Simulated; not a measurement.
# ZnCl2: stable or not

It was reached by relaxing an invented guess, and it needn't be the stable form of this composition.

Computed with an electronic-structure code, DFT PBE, scalar-relativistic, plane waves, PAW. Settings of the last relaxation (9-atom cell): 420 eV, 6×6×4 k points, Gaussian smearing of 0.02 eV, no spin polarisation.

```cif
data_structure
_symmetry_space_group_name_H-M 'P3_121'
_symmetry_Int_Tables_number 152
_cell_length_a 6.3565
_cell_length_b 6.3565
_cell_length_c 7.2962
_cell_angle_alpha 90.000
_cell_angle_beta 90.000
_cell_angle_gamma 120.000
_cell_volume 255.31
loop_
_atom_site_label
_atom_site_type_symbol
_atom_site_symmetry_multiplicity
_atom_site_Wyckoff_symbol
_atom_site_fract_x
_atom_site_fract_y
_atom_site_fract_z
_atom_site_occupancy
Zn1 Zn 3 b 0.00000 0.45341 0.16667 1
Cl1 Cl 6 c 0.92989 0.61940 0.42214 1
```

Energies over the elements count from the elements' standard structures at the same level (Cl₂ as a molecule), with no fitted energy shifts.

Question: These tests were run: energy against the elements; phonons at Γ; elastic tensor. What do they show?

Answer:

```
                       test                       result
energy against the elements               −1.175 eV/atom
               phonons at Γ  lowest optical mode 34 cm⁻¹
             elastic tensor       least eigenvalue 4 GPa
```

It fails none of these tests. Other phases of the system weren't compared here, so this isn't yet thermodynamic stability. Phonons away from Γ weren't computed.

The run for the phonons used a 6×6×4 k mesh. The run for the elastic tensor used a 6×6×4 k mesh.

Wall time of the runs, where recorded: PBE single point (9 atoms), 3.7 s; PBE cell relaxation (9 atoms), 34 s; PBE phonon run, 7.2 min; PBE elastic-constant run (9 atoms), 12 min. They ran on 4 threads of Arm Neoverse V1. Launch command: `dft run input.yaml --threads 4 --pin off --max-ram 8192MiB --backend cpu --events-out ev --progress --plain --runs-dir out`. This isn't a like-for-like benchmark. The hosts were shared, so the times are rough. The program was a development build.
